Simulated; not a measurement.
**Energy ranking of Eu3MgB structures**

These are results of an electronic-structure code, DFT PBE, scalar-relativistic, plane waves, PAW, not measurements. Settings: cutoff 420 eV, Γ-centred meshes spaced at most about 0.3 Å⁻¹, and about 0.25 Å⁻¹ or finer for metals (2π included), Gaussian smearing. Spin is collinear.

Formation energies are uncorrected and refer to the elements' standard structures at the same level.

These are static total energies at zero pressure. The comparison covers the computed candidates alone. For metals, differences of a few meV/atom aren't resolved. The 4f shell of Eu is treated without a Hubbard U, which places its levels poorly. Another magnetic order may lie lower.

Invented guesses were relaxed alike, and ends that match in structure, energy and magnetic state were merged. ΔE counts from the first row. Coordination counts Eu or Mg atoms around B (for each partner element, those within 1.25 times its shortest distance or 1.15 times the sum of covalent radii, where it is the nearest in units of that sum or under 1.3). The ends were matched against large subsets of the Crystallography Open Database and the Materials Project, so a missing match doesn't prove that a structure is unreported.

```
#                              reached from             type and space group  atoms  Å³/atom  coordination  ΔE (meV/atom)  gap on mesh (eV)                                            moments  in databases
1                       EuNbO3 type (Pm-3m)  antiperovskite, Pm-3m (No. 221)      5     31.1           B 6              0              0.00                                   parallel, 6.7 μB      no match
2  Gd3GaC type (Pm-3m), changed on relaxing                 P4/mmm (No. 123)      5     31.3           B 6             10              0.00                                    opposed, 6.7 μB      no match
3                               random cell                 P6/mmm (No. 191)      5     35.2           B 2            663              0.00  parallel, 7.2 μB, with smaller opposite ones on B      no match
```

The lowest: Space group Pm-3m (No. 221), cubic, a = 5.380 Å. Eu has 2 B at 2.69 Å, 4 Mg at 3.80 Å and 8 Eu at 3.80 Å; around Mg lie 12 Eu at 3.80 Å; B is surrounded by 6 Eu at 2.69 Å. Its energy over the elements is +0.16 eV/atom. It can't be a ground state, since the elements alone are lower. An observed structure of this formula, if there is one, may be missing.

```cif
data_structure
_symmetry_space_group_name_H-M 'P 1'
_symmetry_Int_Tables_number 1
_cell_length_a 5.3796
_cell_length_b 5.3796
_cell_length_c 5.3796
_cell_angle_alpha 90.000
_cell_angle_beta 90.000
_cell_angle_gamma 90.000
_cell_volume 155.68
loop_
_atom_site_label
_atom_site_type_symbol
_atom_site_fract_x
_atom_site_fract_y
_atom_site_fract_z
_atom_site_occupancy
Eu1 Eu 0.00000 0.50000 0.50000 1
Eu2 Eu 0.50000 0.00000 0.50000 1
Eu3 Eu 0.50000 0.50000 0.00000 1
Mg1 Mg 0.00000 0.00000 0.00000 1
B1 B 0.50000 0.50000 0.50000 1
```

The second: Space group P4/mmm (No. 123), tetragonal, a = 5.359 Å, c = 5.453 Å. Around Mg lie 12 Eu at 3.79–3.82 Å; Eu on a site of symmetry 4/mmm has 2 B at 2.73 Å, 4 Mg at 3.79 Å and 8 Eu at 3.82 Å; Eu on a site of symmetry mmm has 2 B at 2.68 Å, 8 Eu at 3.79–3.82 Å and 4 Mg at 3.82 Å; around B lie 6 Eu at 2.68–2.73 Å. Counting Eu or Mg atoms around B, the first and the second both have B 6. The first is the arrangement of the second with parallel moments up to 6.7 μB. Cells relaxed within their symmetry can be saddle points.

```yaml
crystal:
  lattice:
    - [5.35884, 0.00000, 0.00000]
    - [0.00000, 5.35884, 0.00000]
    - [0.00000, 0.00000, 5.45264]
  atoms:
    - { symbol: Mg, position: [0.50000, 0.50000, 0.50000] }
    - { symbol: Eu, position: [0.00000, 0.00000, 0.50000] }
    - { symbol: Eu, position: [0.50000, 0.00000, 0.00000] }
    - { symbol: Eu, position: [0.00000, 0.50000, 0.00000] }
    - { symbol: B, position: [0.00000, 0.00000, 0.00000] }
```

Some types were kept out of the candidates beforehand, so the set may lack a known form.
